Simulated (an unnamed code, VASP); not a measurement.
# NbSi: VASP beside the unnamed code

File INCAR:

```
SYSTEM = NbSi
PREC = Accurate
ENCUT = 520
EDIFF = 1E-6
ISMEAR = 0
SIGMA = 0.1
LREAL = .FALSE.
LASPH = .TRUE.
NELM = 100
ALGO = Fast
ISIF = 2
LWAVE = .FALSE.
LCHARG = .FALSE.
GGA = PE
NBANDS = 16
```

Contents of KPOINTS:

```
regular mesh
0
G
  6 6 6
  0 0 0
```

File POSCAR:

```
NbSi
1.0
    0.0000000000      2.5420697700      2.5420697700
    2.5420697700      0.0000000000      2.5420697700
    2.5420697700      2.5420697700      0.0000000000
Nb Si
1 1
Direct
    0.0000000000      0.0000000000      0.0000000000
    0.5000000000      0.5000000000      0.5000000000
```

Input for the unnamed code:

```yaml
crystal:
  lattice:
    - [0.0, 2.54206977, 2.54206977]
    - [2.54206977, 0.0, 2.54206977]
    - [2.54206977, 2.54206977, 0.0]
  atoms:
    - { symbol: Nb, position: [0.0, 0.0, 0.0] }
    - { symbol: Si, position: [0.5, 0.5, 0.5] }
basis:
  ecutwfc: 420
kpoints:
  mp_grid: { grid: [6, 6, 6] }
hamiltonian:
  xc: pbe
scf:
  occupations: { method: gaussian, width: 0.1 }
  lower_state_search: "off"
output:
  forces: true
  stress: true
  eigenvalues: true
```

Change from the starting cell: species swapped into the YP type (Fm-3m, No. 225).

Alike in both runs: task single point; functional PBE; k mesh 6 × 6 × 6; occupations gaussian, width 0.1 eV; no spin polarisation.

|  | VASP | unnamed code |
| --- | --- | --- |
| version | VASP 6.6.1 | unnamed code |
| potentials or method | VASP PAW PBE potentials, release 64 (Nb_sv, Si) | scalar-relativistic, plane waves, PAW |
| plane-wave cutoff (eV) | 520 | 420 |
| valence electrons in the cell | 17 | 17 |

The unnamed code gave:

* gap on the k mesh at the Fermi level (eV): none
* pressure (GPa): 6.4

Question: Which values does VASP return?

Answer: gap on the k mesh at the Fermi level (eV): none; pressure (GPa): 6.1.

A gap of «none» marks a metal or a gap that the smearing closes.

How long it took:

- unnamed code: 0.75 s of wall time on 1 thread of an Arm Neoverse V1, started by `dft run input.yaml --threads 1 --pin off --max-ram 2048MiB --backend cpu --events-out ev --progress --plain --runs-dir out`.

Each time is that of a single run on a host shared with other jobs, which can slow it. A run may also have computed things that aren't shown. The unnamed code was a development build.
